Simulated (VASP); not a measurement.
# MnSb: exchange constants from collinear orders

MnSb, Fm-3m (no. 225), 16 atoms in the cell. PBE, DFT+U, collinear orders mapped on a Heisenberg model; PAW potentials Sb, Mn_pv (PBE set).

Supercell matrix: 2, 0, 0, 0, 2, 0, 0, 0, 2; U: 6 eV on Mn d; LDAUTYPE: 2.

## Input

INCAR.step1:
```
PREC     = Accurate       # precision mode
ENCUT    = 600            # plane-wave cutoff, eV
EDIFF    = 1E-6           # SCF threshold, eV
NELM     = 200            # most SCF steps
ALGO     = Normal         # electronic algorithm
ISMEAR   = 0              # smearing method
SIGMA    = 0.05           # smearing width, eV
LREAL    = False          # projectors in reciprocal space
LASPH    = True           # aspherical terms in the spheres
LMAXMIX  = 4              # l up to which the mixer works
LORBIT   = 11             # projections on sites
LWAVE    = False          # write WAVECAR
LCHARG   = False          # write CHGCAR
GGA      = PE             # functional
ISPIN    = 2              # spin polarisation
AMIX     = 0.2          
BMIX     = 1E-4         
AMIX_MAG = 0.8          
BMIX_MAG = 1E-4         
LDAU     = True           # DFT+U
LDAUTYPE = 2            
LDAUL    = -1 2           # shell
LDAUU    = 0 6            # U, eV
LDAUJ    = 0 0          
LDAUPRINT= 1            
MAGMOM   = 0 0 0 0 0 0 0 0 5 5 5 5 5 5 5 5 # initial moments
```

INCAR.step2, as INCAR.step1 but for:
```
- MAGMOM = 0 0 0 0 0 0 0 0 5 5 5 5 5 5 5 5
+ MAGMOM = 0 0 0 0 0 0 0 0 5 5 5 5 -5 -5 -5 -5
```

INCAR.step3 to INCAR.step4 change the same tag again: MAGMOM = 0 0 0 0 0 0 0 0 5 5 -5 -5 -5 -5 5 5, 0 0 0 0 0 0 0 0 5 5 5 -5 -5 5 -5 -5.

KPOINTS:
```
Automatic mesh
0
Gamma
  5 5 5
  0 0 0
```

POSCAR:
```
MnSb
1.0
    0.0000000000      5.5900320000      5.5900320000
    5.5900320000      0.0000000000      5.5900320000
    5.5900320000      5.5900320000      0.0000000000
Sb Mn
8 8
Direct
    0.2500000000      0.2500000000      0.2500000000
    0.2500000000      0.2500000000      0.7500000000
    0.2500000000      0.7500000000      0.2500000000
    0.2500000000      0.7500000000      0.7500000000
    0.7500000000      0.2500000000      0.2500000000
    0.7500000000      0.2500000000      0.7500000000
    0.7500000000      0.7500000000      0.2500000000
    0.7500000000      0.7500000000      0.7500000000
    0.0000000000      0.0000000000      0.0000000000
    0.0000000000      0.0000000000      0.5000000000
    0.0000000000      0.5000000000      0.0000000000
    0.0000000000      0.5000000000      0.5000000000
    0.5000000000      0.0000000000      0.0000000000
    0.5000000000      0.0000000000      0.5000000000
    0.5000000000      0.5000000000      0.0000000000
    0.5000000000      0.5000000000      0.5000000000
```

Commands (each step's output is kept before the next begins):
```
cat potpaw_PBE.64/Sb/POTCAR potpaw_PBE.64/Mn_pv/POTCAR > POTCAR
cp INCAR.step1 INCAR
mpirun -np 4 vasp_std > vasp.out
rm WAVECAR CHG
cp INCAR.step2 INCAR
mpirun -np 4 vasp_std > vasp.out
rm WAVECAR CHG
cp INCAR.step3 INCAR
mpirun -np 4 vasp_std > vasp.out
rm WAVECAR CHG
cp INCAR.step4 INCAR
mpirun -np 4 vasp_std > vasp.out
```

## Result

- Lowest order (signs of the moments, atom by atom): parallel
- Mean-field ordering temperature (K): 1245

Magnetic orders; + and - are the signs of the moments in the order of the atoms:

| Order of the moments | Energy (meV per magnetic atom) | Moment (muB) | Gap (eV) | Order kept, with moments over 0.3 muB |
|---|---|---|---|---|
| parallel | 0.0 | 4.44 | 0.00 | yes |
| ++++---- | 291.9 | 4.48 | 0.00 | yes |
| ++----++ | 33.3 | 4.43 | 0.00 | yes |
| +++--+-- | 171.1 | 4.46 | 0.00 | yes |

Exchange constants fitted:

| Shell | Distance (Å) | Neighbours | J (meV) |
|---|---|---|---|
| 1 | 3.95 | 12 | 4.52 |
| 2 | 5.59 | 6 | 44.60 |

DFT+U with 6 eV on Mn d.

Energies follow E = E0 - sum over pairs, each counted once, of J e_i.e_j with unit vectors, so a positive J favours parallel moments.

Limits: Mean-field theory gives too high a temperature for these constants; only collinear orders were run; these are results with U (6 eV on Mn d).

VASP 6.6.1 took 2082 s on 4 cores (Intel Xeon 6975P-C (Granite Rapids)), a shared host.
